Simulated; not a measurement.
Molecular dynamics on a 2×2×1 supercell (16 atoms) of AlP (wurtzite), relaxed with r2SCAN. Forces come from PBEsol in a plane-wave code: a Langevin thermostat at fixed volume, 600 K, steps of 1 fs. Computed, non-magnetic; the trajectory is short and the cell small, so nothing here is a converged average. The structure comes from a prototype and may be hypothetical.

```yaml
crystal:
  lattice:
    - [7.7331349526, 1.0e-10, 0.0]
    - [-3.8665674764, 6.6970913198, 0.0]
    - [0.0, 0.0, 6.3521130789]
  atoms:
    - { symbol: Al, position: [0.1666666667, 0.3333333333, 0.0001639891] }
    - { symbol: Al, position: [0.3333333333, 0.1666666667, 0.5001639891] }
    - { symbol: P, position: [0.1666666667, 0.3333333333, 0.3748360109] }
    - { symbol: P, position: [0.3333333333, 0.1666666667, 0.8748360109] }
    - { symbol: Al, position: [0.1666666667, 0.8333333333, 0.0001639891] }
    - { symbol: Al, position: [0.3333333333, 0.6666666667, 0.5001639891] }
    - { symbol: P, position: [0.1666666667, 0.8333333333, 0.3748360109] }
    - { symbol: P, position: [0.3333333333, 0.6666666667, 0.8748360109] }
    - { symbol: Al, position: [0.6666666667, 0.3333333333, 0.0001639891] }
    - { symbol: Al, position: [0.8333333333, 0.1666666667, 0.5001639891] }
    - { symbol: P, position: [0.6666666667, 0.3333333333, 0.3748360109] }
    - { symbol: P, position: [0.8333333333, 0.1666666667, 0.8748360109] }
    - { symbol: Al, position: [0.6666666667, 0.8333333333, 0.0001639891] }
    - { symbol: Al, position: [0.8333333333, 0.6666666667, 0.5001639891] }
    - { symbol: P, position: [0.6666666667, 0.8333333333, 0.3748360109] }
    - { symbol: P, position: [0.8333333333, 0.6666666667, 0.8748360109] }
kpoints:
  mp_grid: { grid: [3, 3, 2] }
hamiltonian:
  xc: pbesol
scf:
  occupations: { method: fermi_dirac, width: 0.052 }
md:
  ensemble: nvt_langevin
  temperature: 600
  timestep: 1.0
  n_steps: 20
  initial_velocities: maxwell_boltzmann
  seed: 680
```

Run as `dft run input.yaml --threads 4 --pin off --max-ram 3686MiB --backend cpu --events-out ev --progress --plain --runs-dir out`.

Q: It ran on 4 threads of Arm Neoverse V2, on a shared host, load about 0.5 per core. About how long did it take, and how much host memory at the peak?

A: About 48 s, with a peak of 0.72 GiB.

```tsv
step	t (fs)	T (K)	free energy F from step 0 (meV/atom)	kinetic energy (meV/atom)	largest force (eV/Å)
0	0	562	0.0	72.7	0.01
1	1	582	0.2	75.3	0.11
2	2	576	0.7	74.4	0.23
3	3	583	1.7	75.4	0.36
4	4	606	3.1	78.4	0.50
5	5	609	4.9	78.8	0.63
6	6	600	7.0	77.6	0.75
7	7	541	9.3	69.9	0.87
8	8	532	12.0	68.8	0.99
9	9	521	14.9	67.4	1.10
10	10	528	18.0	68.2	1.21
11	11	508	21.3	65.7	1.32
12	12	469	24.7	60.7	1.41
13	13	455	28.0	58.9	1.48
14	14	417	31.4	53.9	1.54
15	15	401	34.8	51.8	1.60
16	16	363	38.3	46.9	1.65
17	17	386	41.6	50.0	1.68
18	18	388	44.8	50.1	1.70
19	19	383	47.6	49.5	1.71
20	20	399	50.0	51.6	1.72
```

The temperature starts at 562 K, is lowest at step 16 (363 K, 16 fs) and ends at 399 K. The thermostat hasn't had time to restore it. The atoms start on their lattice sites with kinetic energy alone, so much of it first passes into potential energy. By the last step the atoms have moved 0.12 Å in the root mean square, the drift of the whole cell taken out, 0.20 Å at most.

Positions (Å) and forces (eV/Å) at step 20:
```
Al  -0.124   2.186  -0.063     0.684   1.111   0.674
Al   1.839   1.028   3.215    -0.019   0.749   0.516
P   -0.052   2.218   2.351     0.381   0.282  -0.179
P    1.884   1.178   5.650    -0.406   0.104  -1.149
Al  -1.802   5.716  -0.020    -0.276  -1.173   0.532
Al  -0.016   4.501   3.028     0.496  -0.451   1.096
P   -1.905   5.596   2.426    -1.111  -0.603  -0.809
P    0.068   4.497   5.520    -0.555  -0.599  -0.348
Al   3.843   2.096  -0.019     0.871   1.350   0.612
Al   5.785   1.141   3.098    -0.613   0.496   0.887
P    3.732   2.190   2.466     0.500  -0.271  -0.819
P    5.828   1.024   5.560    -0.989  -0.157  -0.688
Al   1.938   5.524   0.030     1.119  -0.226   0.159
Al   3.791   4.398   3.169     0.729   0.557   0.706
P    1.936   5.653   2.454     0.020  -0.776  -0.868
P    4.033   4.464   5.634    -0.832  -0.394  -0.322
```
